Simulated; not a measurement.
NiTe2, PdTe2, PtTe2: one prototype (CdI2 type), with Ni, Pd, Pt on the same site. Each was relaxed with r2SCAN+rVV10, and the gaps are read on those cells (d direct, i indirect). No spin polarisation and no zero-point or thermal terms; whether a cell exists isn't addressed.

(1) Order them by the r2SCAN gap, smallest first (an overlap counts as negative).
A. PtTe2
B. NiTe2
C. PdTe2

(2) And by the lattice length a, shortest first.
A. PdTe2
B. PtTe2
C. NiTe2

Answers

(1) B (-1.61 eV), C (-1.53 eV), A (-1.33 eV).

(2) C (3.844 Å), B (4.038 Å), A (4.054 Å).

Spin-orbit coupling is left out, which matters wherever the heavy atoms make up the band edges.

Where bands overlap the cell is a metal at that level, and these k meshes limit energies, forces and stress.

Time and hardware: 12 timed runs behind this needed 2.1 s to 2.9 min of wall time each (median 18 s), on 2 to 4 threads of various Arm Neoverse and Intel Xeon processors. Shared hosts; development build.
